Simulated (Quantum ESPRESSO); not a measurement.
# NaI (Fm-3m): zone-centre phonons

Which modes does NaI (Fm-3m) have at the zone centre?

Calculated with Quantum ESPRESSO 7.5; DFT LDA, scalar-relativistic, plane waves, PseudoDojo norm-conserving pseudopotentials.

## 1. Starting point

Symmetry: Fm-3m, No. 225, cubic system. Conventional cell: a = 6.473 Å, b = 6.473 Å, c = 6.473 Å, α = 90.00°, β = 90.00°, γ = 90.00°. Na has 6 I at 3.24 Å nearest. I has 6 Na at 3.24 Å nearest. Farther neighbours and most contacts between anions are not listed.

## 2. A probe with smearing

Before anything dear is run, a loose run with smearing shows whether this is a metal and how far the cell is from rest.

File probe.in:

```
&control
   calculation = 'scf'
   prefix = 'x'
   outdir = './tmp'
   pseudo_dir = './pseudo'
   tprnfor = .true.
   tstress = .true.
   verbosity = 'high'
/
&system
   ibrav = 2
   celldm(1) = 12.23181926
   nat = 2
   ntyp = 2
   ecutwfc = 97.0
   occupations = 'smearing'
   smearing = 'gaussian'
   degauss = 0.01
/
&electrons
   conv_thr = 1.0d-07
   mixing_beta = 0.7
   electron_maxstep = 100
/
ATOMIC_SPECIES
 Na     22.9898  Na.upf
 I     126.9045  I.upf
ATOMIC_POSITIONS crystal
 Na     0.000000000   0.000000000   0.000000000
 I      0.500000000   0.500000000   0.500000000
K_POINTS automatic
 6 6 6 0 0 0
```

Run with:

```sh
$ OMP_NUM_THREADS=1 mpirun -n 4 pw.x -nk 4 -in probe.in > probe.out
```

The log of the run:

```text
[banners, grids, parts of the stress and lines that vanish by symmetry left out]
Program PWSCF v.7.5
     bravais-lattice index     =            2
     lattice parameter (alat)  =      12.2318  a.u.
[...]
kinetic-energy cutoff     =      97.0000  Ry
     charge density cutoff     =     388.0000  Ry
     scf convergence threshold =      1.0E-07
[...]
Exchange-correlation= SLA  PW   NOGX NOGC
                           (   1   4   0   0   0   0   0)
[...]
48 Sym. Ops., with inversion, found
[...]
(     0          1          0      )
                  (     0          0          1      )
[...]
(  0.0000000  1.0000000  0.0000000 )
                  (  0.0000000  0.0000000  1.0000000 )
[...]
(     1          0         -1      )
                  (     0          0         -1      )
[...]
(  0.0000000 -1.0000000  0.0000000 )
[...]
(     0          1         -1      )
                  (     0          1          0      )
[...]
( -1.0000000  0.0000000  0.0000000 )
                  (  0.0000000  1.0000000  0.0000000 )
[...]
number of k points=    16  Gaussian smearing, width (Ry)=  0.0100
[...]
End of self-consistent calculation
[...]
the Fermi energy is     4.0231 ev
!    total energy              =    -117.44291331 Ry
[...]
convergence has been achieved in   5 iterations
[...]
atom    1 type  1   force =     0.00000000    0.00000000    0.00000000
     atom    2 type  2   force =     0.00000000    0.00000000    0.00000000
[...]
Total force =     0.000000     Total SCF correction =     0.000000
[...]
total   stress  (Ry/bohr**3)                   (kbar)     P=      -16.30
[...]
XML data file, charge density, pseudopotentials, collected wavefunctions

   JOB DONE.
```

Run time: 5.3 s. Hardware: 4 MPI ranks of Arm Neoverse V1, shared host; 21 s of CPU time.

This step gave:

* volume per atom: 33.90 Å³
* pressure: -1.630 GPa
* gap on the k-mesh: 3.329 eV

A gap of 3.3 eV opens on this mesh, so the crystal is taken as an insulator; the start stands at -1.6 GPa.

## 3. Relaxation

The relaxation runs at a cutoff a fifth above that of the response, since stress converges more slowly with the basis than frequencies do. Forces and stress are brought to rest with tight thresholds.

File relax.in:

```
&control
   calculation = 'vc-relax'
   prefix = 'x'
   outdir = './tmp'
   pseudo_dir = './pseudo'
   tprnfor = .true.
   tstress = .true.
   forc_conv_thr = 2.0d-05
   etot_conv_thr = 1.0d-07
   nstep = 40
/
&system
   ibrav = 2
   celldm(1) = 12.23181926
   nat = 2
   ntyp = 2
   ecutwfc = 116
   occupations = 'fixed'
   nbnd = 10
/
&electrons
   conv_thr = 1.0d-11
   mixing_beta = 0.7
   electron_maxstep = 100
/
&ions
/
&cell
   press_conv_thr = 0.2
/
ATOMIC_SPECIES
 Na     22.9898  Na.upf
 I     126.9045  I.upf
ATOMIC_POSITIONS crystal
 Na     0.000000000   0.000000000   0.000000000
 I      0.500000000   0.500000000   0.500000000
K_POINTS automatic
 6 6 6 0 0 0
```

Run with:

```sh
$ OMP_NUM_THREADS=1 mpirun -n 4 pw.x -nk 4 -in relax.in > relax.out
```

The log of the run:

```text
[banners, grids, parts of the stress and lines that vanish by symmetry left out]
[banner, memory and clock lines left out]
Program PWSCF v.7.5

[...]
kinetic-energy cutoff     =     116.0000  Ry
     charge density cutoff     =     464.0000  Ry
     scf convergence threshold =      1.0E-11
[...]
energy convergence thresh.=      1.0E-07
     force convergence thresh. =      2.0E-05
     press convergence thresh. =      2.0E-01
     Exchange-correlation= SLA  PW   NOGX NOGC
                           (   1   4   0   0   0   0   0)
[...]
48 Sym. Ops., with inversion, found
[...]
number of k points=    16
[...]
End of self-consistent calculation
[...]
highest occupied, lowest unoccupied level (ev):     1.5407    4.8700
!    total energy              =    -117.44292863 Ry
[...]
convergence has been achieved in   9 iterations
[...]
atom    1 type  1   force =    -0.00000000   -0.00000000   -0.00000000
     atom    2 type  2   force =     0.00000000    0.00000000    0.00000000
     Total force =     0.000000     Total SCF correction =     0.000000
[...]
total   stress  (Ry/bohr**3)                   (kbar)     P=      -16.15
[...]
number of bfgs steps    =   0
[...]
CELL_PARAMETERS (alat= 12.23181926)
[...]
ATOMIC_POSITIONS (crystal)
Na               0.0000000000       -0.0000000000        0.0000000000
I                0.5000000000        0.5000000000        0.5000000000
[...]
New effective cutoffs (rho, wfc):  465.63  116.62
[...]
End of self-consistent calculation
[...]
highest occupied, lowest unoccupied level (ev):     1.6061    4.9569
!    total energy              =    -117.44332765 Ry
[...]
convergence has been achieved in   7 iterations
[...]
atom    1 type  1   force =     0.00000000    0.00000000    0.00000000
     atom    2 type  2   force =     0.00000000    0.00000000    0.00000000
     Total force =     0.000000     Total SCF correction =     0.000000
[...]
total   stress  (Ry/bohr**3)                   (kbar)     P=      -15.10
[...]
number of bfgs steps    =   1
[...]
WARNING: bfgs curvature condition failed, Theta= 0.860
[...]
CELL_PARAMETERS (alat= 12.23181926)
[...]
ATOMIC_POSITIONS (crystal)
Na              -0.0000000000        0.0000000000        0.0000000000
I                0.5000000000        0.5000000000        0.5000000000
[...]
New effective cutoffs (rho, wfc):  469.50  117.59
[...]
End of self-consistent calculation
[...]
highest occupied, lowest unoccupied level (ev):     1.7060    5.0896
!    total energy              =    -117.44387054 Ry
[...]
convergence has been achieved in   8 iterations
[...]
atom    1 type  1   force =     0.00000000    0.00000000    0.00000000
     atom    2 type  2   force =    -0.00000000   -0.00000000   -0.00000000
     Total force =     0.000000     Total SCF correction =     0.000000
[...]
total   stress  (Ry/bohr**3)                   (kbar)     P=      -13.43
[...]
number of bfgs steps    =   2
[...]
CELL_PARAMETERS (alat= 12.23181926)
[...]
ATOMIC_POSITIONS (crystal)
[...]
New effective cutoffs (rho, wfc):  475.39  119.07
[...]
End of self-consistent calculation
[...]
atom    1 type  1   force =    -0.00000000    0.00000000    0.00000000
     atom    2 type  2   force =     0.00000000   -0.00000000   -0.00000000
     Total force =     0.000000     Total SCF correction =     0.000000
[...]
total   stress  (Ry/bohr**3)                   (kbar)     P=       -6.00
[...]
number of bfgs steps    =   4
[...]
CELL_PARAMETERS (alat= 12.23181926)
[...]
ATOMIC_POSITIONS (crystal)
[...]
New effective cutoffs (rho, wfc):  495.92  124.21
[...]
highest occupied, lowest unoccupied level (ev):     2.4089    6.0319
!    total energy              =    -117.44552674 Ry
[...]
convergence has been achieved in   8 iterations
[...]
atom    1 type  1   force =     0.00000000    0.00000000    0.00000000
     atom    2 type  2   force =     0.00000000    0.00000000    0.00000000
     Total force =     0.000000     Total SCF correction =     0.000000
[...]
total   stress  (Ry/bohr**3)                   (kbar)     P=        0.81
[...]
number of bfgs steps    =   5
[...]
CELL_PARAMETERS (alat= 12.23181926)
[...]
ATOMIC_POSITIONS (crystal)
[...]
New effective cutoffs (rho, wfc):  494.56  123.87
[...]
highest occupied, lowest unoccupied level (ev):     2.3718    5.9819
!    total energy              =    -117.44553115 Ry
[...]
convergence has been achieved in   7 iterations
[...]
atom    1 type  1   force =     0.00000000    0.00000000    0.00000000
     atom    2 type  2   force =    -0.00000000   -0.00000000   -0.00000000
     Total force =     0.000000     Total SCF correction =     0.000000
[...]
total   stress  (Ry/bohr**3)                   (kbar)     P=       -0.05
[...]
number of bfgs steps    =   6
[...]
CELL_PARAMETERS (alat= 12.23181926)
[...]
ATOMIC_POSITIONS (crystal)
[...]
New effective cutoffs (rho, wfc):  494.64  123.89
[...]
End of self-consistent calculation
[...]
highest occupied, lowest unoccupied level (ev):     2.3739    5.9847
!    total energy              =    -117.44553116 Ry
[...]
convergence has been achieved in   4 iterations
[...]
atom    1 type  1   force =     0.00000000    0.00000000   -0.00000000
     atom    2 type  2   force =    -0.00000000   -0.00000000   -0.00000000
     Total force =     0.000000     Total SCF correction =     0.000000
[...]
total   stress  (Ry/bohr**3)                   (kbar)     P=       -0.00
[...]
bfgs converged in   8 scf cycles and   7 bfgs steps
[...]
End of BFGS Geometry Optimization
     Final enthalpy           =    -117.4455311623 Ry
     File ./tmp/x.bfgs deleted, as requested
[...]
CELL_PARAMETERS (alat= 12.23181926)
[...]
ATOMIC_POSITIONS (crystal)
Na              -0.0000000000        0.0000000000       -0.0000000000
I                0.5000000000        0.5000000000        0.5000000000
[...]
Final scf calculation at the relaxed structure.
[...]
kinetic-energy cutoff     =     116.0000  Ry
     charge density cutoff     =     464.0000  Ry
     scf convergence threshold =      1.0E-13
[...]
press convergence thresh. =      2.0E-01
     Exchange-correlation= SLA  PW   NOGX NOGC
                           (   1   4   0   0   0   0   0)
[...]
48 Sym. Ops., with inversion, found
[...]
number of k points=    16
[...]
c_bands:  1 eigenvalues not converged
[...]
End of self-consistent calculation
[...]
highest occupied, lowest unoccupied level (ev):     2.3739    5.9847
!    total energy              =    -117.44552151 Ry
[...]
convergence has been achieved in  10 iterations
[...]
atom    1 type  1   force =    -0.00000000   -0.00000000    0.00000000
     atom    2 type  2   force =    -0.00000000   -0.00000000   -0.00000000
     Total force =     0.000000     Total SCF correction =     0.000000
[...]
total   stress  (Ry/bohr**3)                   (kbar)     P=        0.01
[...]
XML data file, charge density, pseudopotentials, collected wavefunctions
```

It took 51 s on 4 MPI ranks; 3.4 min of CPU time.

Relaxation path:

| step | energy less that of the first step (eV) | largest force (eV/Å) | pressure (GPa) | volume (Å³) |
| --- | --- | --- | --- | --- |
| 1 | 0.0000 | 0.0000 | -1.61 | 67.80 |
| 2 | -0.0054 | 0.0000 | -1.51 | 67.24 |
| 3 | -0.0128 | 0.0000 | -1.34 | 66.41 |
| 4 | -0.0221 | 0.0000 | -1.07 | 65.18 |
| 5 | -0.0316 | 0.0000 | -0.60 | 63.36 |
| 6 | -0.0353 | 0.0000 | 0.08 | 61.18 |
| 7 | -0.0354 | 0.0000 | -0.01 | 61.43 |
| 8 | -0.0354 | 0.0000 | 0.00 | 61.41 |
| 9 | -0.0353 | 0.0000 | 0.00 | 61.41 |

| conventional cell, symmetrised | before | after | change |
| --- | --- | --- | --- |
| a (Å) | 6.473 | 6.263 | -3.2 % |
| b (Å) | 6.473 | 6.263 | -3.2 % |
| c (Å) | 6.473 | 6.263 | -3.2 % |
| volume (Å³/atom) | 33.90 | 30.71 | -9.4 % |

Final coordinates:

```
Na I
1.0
    -3.13145    0.00000    3.13145
     0.00000    3.13145    3.13145
    -3.13145    3.13145    0.00000
Na I
1 1
Direct
  0.00000 0.00000 0.00000
  0.50000 0.50000 0.50000
```

The last row of the table of steps is pw.x's closing run on a basis chosen anew for the final cell, so its energy can jump.

Read from the output:

```yaml
volume_per_atom: 30.71 Å³
pressure: 0.001 GPa
gap_on_the_k_mesh: 3.611 eV
```

The volume changes by -9.4 % from the cell with which this run began.

## 4. Self-consistent run for the response

The response is built on this ground state, so it is converged far tighter than an energy would need. With a gap, occupations are fixed, which also allows the response to an electric field.

File scf.in:

```
&control
   calculation = 'scf'
   prefix = 'x'
   outdir = './tmp'
   pseudo_dir = './pseudo'
   tprnfor = .true.
   tstress = .true.
/
&system
   ibrav = 2
   celldm(1) = 11.83515384
   nat = 2
   ntyp = 2
   ecutwfc = 97.0
   occupations = 'fixed'
   nbnd = 10
/
&electrons
   conv_thr = 1.0d-12
   mixing_beta = 0.7
   electron_maxstep = 100
/
ATOMIC_SPECIES
 Na     22.9898  Na.upf
 I     126.9045  I.upf
ATOMIC_POSITIONS crystal
 Na     0.000000000   0.000000000   0.000000000
 I      0.500000000   0.500000000   0.500000000
K_POINTS automatic
 8 8 8 0 0 0
```

Run with:

```sh
$ OMP_NUM_THREADS=1 mpirun -n 4 pw.x -nk 4 -in scf.in > scf.out
```

The log of the run:

```text
[banners, grids, parts of the stress and lines that vanish by symmetry left out]
[banner, memory and clock lines left out]
Program PWSCF v.7.5

[...]
kinetic-energy cutoff     =      97.0000  Ry
     charge density cutoff     =     388.0000  Ry
     scf convergence threshold =      1.0E-12
[...]
Exchange-correlation= SLA  PW   NOGX NOGC
                           (   1   4   0   0   0   0   0)
[...]
48 Sym. Ops., with inversion, found
[...]
number of k points=    29
[...]
End of self-consistent calculation
[...]
highest occupied, lowest unoccupied level (ev):     2.3736    5.9846
!    total energy              =    -117.44552759 Ry
[...]
convergence has been achieved in  10 iterations
[...]
atom    1 type  1   force =     0.00000000    0.00000000    0.00000000
     atom    2 type  2   force =     0.00000000    0.00000000    0.00000000
     Total force =     0.000000     Total SCF correction =     0.000000
[...]
total   stress  (Ry/bohr**3)                   (kbar)     P=       -0.05
[...]
XML data file, charge density, pseudopotentials, collected wavefunctions
```

Wall time 14 s (4 MPI ranks); 55 s of CPU time.

Read from the output:

```
pressure : -0.005 GPa
```

The cell stands at -0.005 GPa, close enough for phonons.

(Continued in part 2 of 4.)

[Host names and launcher messages were left out of these logs when they were recorded.]

[Logs are printed without paths, hosts, clocks, repeated set-up lines and the standing remarks that a program may print on its own settings, such as how far it seeks lower states.]

[Hosts, paths, dates, database ids (printed as entryN), source tags and the programs' standing remarks are cut or masked in the printed files.]
